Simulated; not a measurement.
All numbers below come from DFT PBE, scalar-relativistic, plane waves, PAW. All cells share a 420 eV cutoff and Γ-centred k meshes spaced at most about 0.3 Å⁻¹ (about 0.25 or finer for metals, 2π included). No spin polarisation.

These are static total energies at zero pressure.

Question: Order these relaxed structures of B3Sb2P by energy, lowest first, with the energy over the lowest of them.
1. Space group P-6m2 (No. 187), hexagonal, a = 3.191 Å, c = 11.129 Å. B on its first site is surrounded by 3 B at 1.84 Å and 6 Sb at 2.80 Å; around B on its second site lie 3 P at 1.84 Å; Sb has 6 B at 2.80 Å and 6 Sb at 3.19 Å; around P lie 3 B at 1.84 Å; 1 more site not described.
2. Space group P4/mmm (No. 123), tetragonal, a = 5.242 Å, c = 4.695 Å. B on a site of symmetry 4/mmm is surrounded by 2 B at 1.56 Å; around B on a site of symmetry 4mm lie 2 B at 1.56–1.57 Å and 4 Sb at 2.74 Å; Sb is surrounded by 2 P at 2.62 Å and 4 B at 2.74 Å; P is surrounded by 4 Sb at 2.62 Å.
3. Space group I4/mmm (No. 139), tetragonal, a = 2.955 Å, c = 19.970 Å. B on a site of symmetry -4m2 has 4 B at 2.09 Å and 4 Sb at 2.71 Å; B on a site of symmetry 4/mmm has 4 P at 2.09 Å and 2 Sb at 2.72 Å; around Sb lie 5 B at 2.71–2.72 Å, 4 Sb at 2.96 Å and 4 P at 3.43 Å; P has 4 B at 2.09 Å, 4 P at 2.96 Å and 8 Sb at 3.43 Å.

Answer: 1 (0 meV/atom), 2 (333 meV/atom), 3 (567 meV/atom). Counting B or Sb atoms around P (for each partner element, those within 1.25 times its shortest distance or 1.15 times the sum of covalent radii, where it is the nearest in units of that sum or under 1.3): cell 1 has P 3; cell 2 has P 4; cell 3 has P 4. Cell 1 holds B–B nets (shortest 1.84 Å); cell 2 holds B–B chains (shortest 1.56 Å); cell 3 holds Sb–Sb nets (shortest 2.96 Å). All come from invented guesses. Even the lowest of the cells shown lies +0.41 eV/atom against the elements.

No dispersion correction is applied, so the spacing and binding between layers, chains or molecules are poorly described (P-6m2), and this can change margins and order among such cells. Spin–orbit coupling, which can matter for Sb, is left out. Cells relaxed within their symmetry can be saddle points. Some types were kept out of the candidates beforehand, so the set may lack a known form.
